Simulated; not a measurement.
**Phases of BAs at 11 GPa**

Structure types of BAs are relaxed in primitive cells with their symmetry kept at 11 GPa, on PAW files; LAPW relaxes the small cells further and takes the PAW cell for the others (marked *). The enthalpy is E + pV at zero temperature, without zero-point motion. Only the types listed were tried, and differences under about 5 meV/atom are mesh noise. The real phase may be another.

Level of theory: DFT with PBE, scalar-relativistic, in the program; Fermi–Dirac smearing of 0.1 eV, no spin polarisation. LAPW: all electrons, basis error target 0.5 meV/atom; PAW: frozen-core files, cutoff 420 eV.

k meshes: rocksalt 16×16×16, CsCl 14×14×14, zincblende 14×14×14, wurtzite 11×11×6, NiAs 12×12×7.

| start type | ends as | a, b, c (Å) | V (Å³/atom) | H − H(lowest), LAPW (meV/atom) |
| --- | --- | --- | --- | --- |
| rocksalt | rocksalt, Fm-3m | 4.504, 4.504, 4.504 | 11.42 | ? |
| CsCl | CsCl, Pm-3m | 2.853, 2.853, 2.853 | 11.61 | ? |
| zincblende | zincblende, F-43m | 4.695, 4.695, 4.695 | 12.93 | 0.0 |
| wurtzite* | wurtzite, P6_3mc | 3.303, 3.303, 5.471 | 12.92 | 8.3 |
| NiAs* | NiAs, P6_3/mmc | 3.158, 3.158, 5.376 | 11.61 | 913.1 |

Problem. Fill in "H − H(lowest), LAPW (meV/atom)" for the row "rocksalt".

Solution. 792.4.

Problem. Give the missing entry: row "CsCl", column "H − H(lowest), LAPW (meV/atom)".

Solution. 1458.1.

Problem. Split the lead of zincblende over wurtzite into energy and pV.

Solution. For wurtzite less zincblende: ΔE = +9.1 meV/atom, and p·ΔV = 11 GPa × -0.0117 Å³ × 6.242 meV/(GPa·Å³) = -0.8 meV/atom, together 8.3 meV/atom. zincblende wins by its internal energy, though it is the less dense.

Timing: 10 timed runs behind this (inputs of 2 to 4 atoms) needed 6.2 to 41 s of wall time each (median 19 s), on one thread of Intel Xeon 6975P-C (Granite Rapids). Launch command: `dft run input.yaml --threads 1 --pin off --max-ram 3584MiB --backend cpu --events-out ev --progress --plain --runs-dir out`. The hosts were shared, and the program was a development build.
